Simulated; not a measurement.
## Mo₂C under strain: ⁹⁷Mo nuclear quadrupole resonance

Cell: a structure deposited in the COD, relaxed with PBE at fixed cell and then changed (z compressed by 2 %, ions relaxed).

```
Mo C
1.0
     4.73500    0.00000    0.00000
     0.00000    6.02500    0.00000
     0.00000    0.00000    5.10580
Mo C
8 4
Direct
  0.24483 0.12229 0.08056
  0.25517 0.37771 0.58056
  0.74483 0.37771 0.91944
  0.75517 0.12229 0.41944
  0.75517 0.87771 0.91944
  0.74483 0.62229 0.41944
  0.25517 0.62229 0.08056
  0.24483 0.87771 0.58056
  0.00000 0.37726 0.25000
  0.50000 0.12274 0.75000
  0.00000 0.62274 0.75000
  0.50000 0.87726 0.25000
```

Atoms are numbered from 1 in the order listed; like atoms form one site, named after its first atom.

Computed with an electronic-structure code: DFT, PBE, plane waves and PAW, scalar-relativistic, 420 eV cutoff, Γ-centred 9×7×9 k-points, Fermi–Dirac smearing 0.05 eV.

⁹⁷Mo: I = 5/2, Q = 255.0 mb (year-2017 value). Static lattice, zero field.

Question: At which frequencies do the ⁹⁷Mo NQR lines lie?

Answer: For I = 5/2 and η = 0 the lines are 3|C_Q|/20 and twice that; η pulls their ratio below 2.

| site | atoms | V_zz (10²¹ V/m²) | C_Q (MHz) | η | line frequencies (MHz) |
| --- | --- | --- | --- | --- | --- |
| Mo | 1, 2, 3, 4, 5, 6, … | -6.02 | -37.1 | 0.58 | 7.32, 10.5 |

Question: And for 95Mo (I = 5/2, Q = -22.00 mb) on Mo?

Answer: C_Q scales with Q to 3.20 MHz, with lines at 0.631, 0.908 MHz.

The run finds no gap above 0.1 eV (a metal, or nearly one), so the gradients can move by 10 % or more with the k-mesh. Without spin–orbit coupling (the program notes it for Mo) the gradients can shift by some per cent, and by up to a factor of two, as the program warns. At this changed cell the PBE pressure is 10 GPa.

The run behind this (12 atoms in its input) took 22 s of wall time on 4 threads of Intel Xeon 6975P-C (Granite Rapids), with a peak memory of 1.3 GiB. Command: `dft run input.yaml --threads 4 --pin off --max-ram 8192MiB --backend cpu --events-out ev --progress --plain --runs-dir out`. The host was shared, and the program was a development build.
